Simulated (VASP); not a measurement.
**VASP 6.6.1 run: KH**

INCAR

```
LWAVE = .FALSE.
EDIFF = 1E-7
ISPIN = 2
NELM = 54
NSW = 0
ISIF = 2
MAGMOM = 2 2 2 2
ISMEAR = -1
IVDW = 20
LREAL = .FALSE.
LASPH = .TRUE.
SIGMA = 0.02
NBANDS = 18
PREC = Accurate
ALGO = Conjugate
LCHARG = .FALSE.
IBRION = -1
GGA = PE
ENCUT = 520
```

KPOINTS

```
KPOINTS created by Atomic Simulation Environment
0
Gamma
6 6 4
0 0 0
```

POSCAR

```
K  H
 1.0000000000000000
     4.7372069432983244    0.0000000000287986    0.0000000000000000
    -2.3686034716741027    4.1025415558659786   -0.0000000000000000
    -0.0000000000000000   -0.0000000000000000    5.6235538971238617
 K   H
   2   2
Cartesian
 -0.0000000000166268  2.7350277039202520 -0.3514862707308585
  2.3686034716408488  1.3675138519745254  2.4602906778310722
 -0.0000000000166268  2.7350277039202520  2.4603189821523066
  2.3686034716408488  1.3675138519745254  5.2720959307142365
```

The recommended PBE PAW datasets give the neutral cell 20 valence electrons.

Command

```
mpirun -np 1 vasp_std
```

OSZICAR

```
N       E                     dE             d eps       ncg     rms           ort
DAV:   1     0.156540993768E+03    0.15654E+03   -0.95861E+03   378   0.996E+02
DAV:   2     0.330670831528E+02   -0.12347E+03   -0.12094E+03   378   0.286E+02
DAV:   3     0.235344086275E+02   -0.95327E+01   -0.94301E+01   378   0.526E+01
DAV:   4     0.231888113449E+02   -0.34560E+00   -0.34433E+00   378   0.996E+00
DAV:   5     0.231667248672E+02   -0.22086E-01   -0.22081E-01   378   0.149E+00
SDA:   6    -0.195969693784E+01   -0.25126E+02   -0.22081E-01   378   0.174E+01   0.000E+00
SDA:   7    -0.286052178813E+01   -0.90082E+00   -0.95119E+00   378   0.171E+01  -0.499E+00
SDA:   8    -0.606790392029E+01   -0.32074E+01   -0.25591E+01   378   0.171E+02   0.112E+02
CGA:   9    -0.874590386735E+01   -0.26780E+01   -0.32615E+01   378   0.153E+01   0.496E+00
CGA:  10    -0.917768166690E+01   -0.43178E+00   -0.43199E+00   378   0.615E+00   0.765E-02
...
CGA:  19    -0.954443977290E+01   -0.48540E-04   -0.48691E-04   378   0.383E-04  -0.120E-05
CGA:  20    -0.954445970900E+01   -0.19936E-04   -0.20256E-04   378   0.157E-04  -0.195E-05
CGA:  21    -0.954446747579E+01   -0.77668E-05   -0.78063E-05   378   0.711E-05  -0.287E-06
CGA:  22    -0.954447136997E+01   -0.38942E-05   -0.39135E-05   378   0.372E-05  -0.118E-06
CGA:  23    -0.954447342310E+01   -0.20531E-05   -0.20889E-05   378   0.162E-05  -0.228E-06
CGA:  24    -0.954447423483E+01   -0.81173E-06   -0.81603E-06   378   0.682E-06  -0.400E-07
CGA:  25    -0.954447464219E+01   -0.40736E-06   -0.41950E-06   378   0.427E-06  -0.648E-07
CGA:  26    -0.954447486868E+01   -0.22649E-06   -0.23089E-06   378   0.197E-06  -0.326E-07
CGA:  27    -0.954447495878E+01   -0.90103E-07   -0.90067E-07   378   0.686E-07   0.180E-08
   1 F= -.13497323E+02 E0= -.13497323E+02  d E =-.970334E-12  mag=     0.0000
```

Standard output (part)

```
POSCAR found type information on POSCAR K H
 POSCAR found :  2 types and       4 ions
 LDA part: xc-table for (Slater+PW92), standard interpolation
 POSCAR, INCAR and KPOINTS ok, starting setup
 WAVECAR not read
 entering main loop
 gam= 0.000 g(H,U,f)=  0.162E+01 0.596E-01 0.537E-01 ort(H,U,f) = 0.000E+00 0.000E+00 0.000E+00
 gam= 0.000 trial= 0.400  step=  1.0949 mean=  0.4000
 gam= 0.000 g(H,U,f)=  0.125E+01 0.383E+00 0.745E-01 ort(H,U,f) =-0.690E+00 0.163E+00 0.281E-01
 gam= 0.000 trial= 0.469  step= -1.4442 mean=  0.4695
  continued last = 1.056  step=  1.0301 harm=  1.4705 4th-ord=  1.0301
  continued last = 0.704  step= -0.1602 harm= -0.9586 4th-ord= -0.1602
  continued last = 0.209  step=  1.6840 harm= -0.9586 4th-ord=  0.7893 spline=  1.6840
  continued last = 1.585  step=  2.7777 harm= -0.1456 4th-ord=  1.7370 spline=  2.7777
  continued last = 2.377  step=  1.6937 harm=  1.7096 4th-ord=  1.9134 spline=  1.6937
  steps along line     -0.46949E-04   0.46949E-04   0.46949E+00   0.10564E+01   0.70424E+00   0.20866E+00   0.15845E+01   0.23768E+01
  energies along line   0.80274E-04  -0.80274E-04  -0.93323E+00  -0.16012E+01  -0.11731E+01  -0.40495E+00  -0.25188E+01  -0.15599E+01
 gam= 0.000 g(H,U,f)=  0.908E+01 0.405E+00 0.763E+01 ort(H,U,f) =-0.259E+01 0.599E+00 0.132E+02
 gam= 0.000 trial= 0.592  step=  0.3812 mean=  0.5919
 gam= 0.090 g(H,U,f)=  0.122E+01 0.307E+00 0.378E-02 ort(H,U,f) = 0.168E+00 0.323E+00 0.454E-02
...
```

It converged. Results: pressure -9.6 GPa; magnetic moment of the cell 0.00 μB.

On sound settings PBE gives a gap of 3.49 eV on its mesh and a pressure of 0.1 GPa for the intended cell.

The run took about 97 s on one core of a shared host (Intel Xeon Platinum 8488C) and held 0.36 GiB at most.
